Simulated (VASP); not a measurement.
# Pb: equation of state

Pb, Fm-3m (no. 225), 1 atom in the cell. PBE; PAW potentials Pb_d (PBE set).

What the run is for: equation of state; Volumes (times the given one): 0.91, 0.94, 0.97, 1, 1.03, 1.06, 1.09.

## Input

INCAR:
```
SYSTEM = Pb
GGA = PE
ISMEAR = 1
SIGMA = 0.05
LWAVE = .False.
LCHARG = .False.
ISIF = 2
NSW = 0
PREC = Accurate
LASPH = .True.
LREAL = .False.
ALGO = Normal
EDIFF = 1E-7
NELM = 120
GGA_COMPAT = .False.
ENCUT = 620
KPAR = 2
```

KPOINTS:
```
Automatic mesh
0
Gamma
  15 15 15
  0 0 0
```

POSCAR.step1:
```
Pb
1.0
    0.0000000000      2.3984233492      2.3984233492
    2.3984233492      0.0000000000      2.3984233492
    2.3984233492      2.3984233492      0.0000000000
Pb
1
Direct
    0.0000000000      0.0000000000      0.0000000000
```

POSCAR.step2:
```
Pb
1.0
    0.0000000000      2.4244952108      2.4244952108
    2.4244952108      0.0000000000      2.4244952108
    2.4244952108      2.4244952108      0.0000000000
Pb
1
Direct
    0.0000000000      0.0000000000      0.0000000000
```

POSCAR.step3:
```
Pb
1.0
    0.0000000000      2.4500180886      2.4500180886
    2.4500180886      0.0000000000      2.4500180886
    2.4500180886      2.4500180886      0.0000000000
Pb
1
Direct
    0.0000000000      0.0000000000      0.0000000000
```

POSCAR.step4:
```
Pb
1.0
    0.0000000000      2.4750200000      2.4750200000
    2.4750200000      0.0000000000      2.4750200000
    2.4750200000      2.4750200000      0.0000000000
Pb
1
Direct
    0.0000000000      0.0000000000      0.0000000000
```

POSCAR.step5:
```
Pb
1.0
    0.0000000000      2.4995267423      2.4995267423
    2.4995267423      0.0000000000      2.4995267423
    2.4995267423      2.4995267423      0.0000000000
Pb
1
Direct
    0.0000000000      0.0000000000      0.0000000000
```

POSCAR.step6:
```
Pb
1.0
    0.0000000000      2.5235621278      2.5235621278
    2.5235621278      0.0000000000      2.5235621278
    2.5235621278      2.5235621278      0.0000000000
Pb
1
Direct
    0.0000000000      0.0000000000      0.0000000000
```

POSCAR.step7:
```
Pb
1.0
    0.0000000000      2.5471481876      2.5471481876
    2.5471481876      0.0000000000      2.5471481876
    2.5471481876      2.5471481876      0.0000000000
Pb
1
Direct
    0.0000000000      0.0000000000      0.0000000000
```

Commands (each step's output is kept before the next begins):
```
cat potpaw_PBE.64/Pb_d/POTCAR > POTCAR
cp POSCAR.step1 POSCAR
mpirun -np 2 vasp_std > vasp.out
cp POSCAR.step2 POSCAR
mpirun -np 2 vasp_std > vasp.out
cp POSCAR.step3 POSCAR
mpirun -np 2 vasp_std > vasp.out
cp POSCAR.step4 POSCAR
mpirun -np 2 vasp_std > vasp.out
cp POSCAR.step5 POSCAR
mpirun -np 2 vasp_std > vasp.out
cp POSCAR.step6 POSCAR
mpirun -np 2 vasp_std > vasp.out
cp POSCAR.step7 POSCAR
mpirun -np 2 vasp_std > vasp.out
```

## Result

- Equilibrium volume (A^3/atom): 32.063
- Bulk modulus (GPa): 36.4
- Pressure derivative of the modulus: 5.6
- Volume at zero printed pressure (A^3/atom): 32.065

Energy over volume:

| Volume (A^3/atom) | Energy (eV/atom) | Pressure (GPa) |
|---|---|---|
| 27.5935 | -3.46652 | 8.33 |
| 28.5032 | -3.50681 | 5.94 |
| 29.4129 | -3.53479 | 3.97 |
| 30.3226 | -3.55240 | 2.31 |
| 31.2323 | -3.56202 | 1.10 |
| 32.1419 | -3.56502 | -0.09 |
| 33.0516 | -3.56135 | -1.18 |

VASP 6.6.1 took 104 s on 2 cores (Intel Xeon Platinum 8488C (Sapphire Rapids)), a shared host.
